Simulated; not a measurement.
**Two states of RbNa7Co2CO5**

```yaml
crystal:
  lattice:
    - [-0.01893, 4.34222, -0.00719]
    - [5.35841, -2.19457, 0.02558]
    - [0.14845, 0.01677, -10.66931]
  atoms:
    - { symbol: Co, position: [0.57521, 0.17033, 0.76121] }
    - { symbol: Co, position: [0.42901, 0.84155, 0.24886] }
    - { symbol: Rb, position: [0.99367, 0.99329, 0.99824] }
    - { symbol: O, position: [0.67257, 0.35764, 0.60111] }
    - { symbol: O, position: [0.32361, 0.64840, 0.39084] }
    - { symbol: O, position: [0.31226, 0.63987, 0.10444] }
    - { symbol: O, position: [0.68625, 0.36769, 0.88736] }
    - { symbol: Na, position: [0.28810, 0.55809, 0.89497] }
    - { symbol: Na, position: [0.73234, 0.45859, 0.10280] }
    - { symbol: Na, position: [0.49810, 0.00149, 0.50167] }
    - { symbol: Na, position: [0.85932, 0.71212, 0.71845] }
    - { symbol: Na, position: [0.13739, 0.29300, 0.27511] }
    - { symbol: O, position: [0.40969, 0.83268, 0.73754] }
    - { symbol: C, position: [0.57735, 0.17527, 0.26504] }
    - { symbol: Na, position: [0.22510, 0.46347, 0.59566] }
    - { symbol: Na, position: [0.76241, 0.53431, 0.40710] }
```

The numbers come from plane-wave PAW DFT: LDA, with U_eff = 3.36 eV on Co d (all-electron-ortho-atomic projectors), 420 eV, 5×4×2 (shifted by 0, 0.5, 0.5 steps) k points, fermi-dirac occupations (width 0.1 eV). Nothing was relaxed. The cell carries a charge of -1 e on a uniform background.

State A: Co1 up, Co2 up (collinear spin). State B: Co1 down, Co2 up (collinear spin).

Q: Compare the two self-consistent states.

A: State B is lower by 1.5 meV an atom at zero smearing. So small a gap isn't resolved on this mesh where a state is a metal.

```
state  free energy (meV/atom)  largest moment in a small sphere (μB)  net moment (μB/cell)  gap on mesh (eV)  pressure (GPa)  largest force (eV/Å)
    A                     1.2                                   2.12                  4.73             metal             n/a                  2.38
    B                     0.0                                   2.11                  1.19             metal             n/a                  2.40
```

Origin: a cell with a point defect, so it need not be a known compound. Caveats: another magnetic order, which this cell may not hold, can open a gap; the k mesh is coarse if the cell is a metal; atoms or cell far from equilibrium; charged cell with a uniform background.

Timing: of two timed runs behind this (inputs of 16 atoms), the shorter took 3.5 min of wall time and the longer 4.2 min, on 2 threads (processor not recorded). The program was a development build.
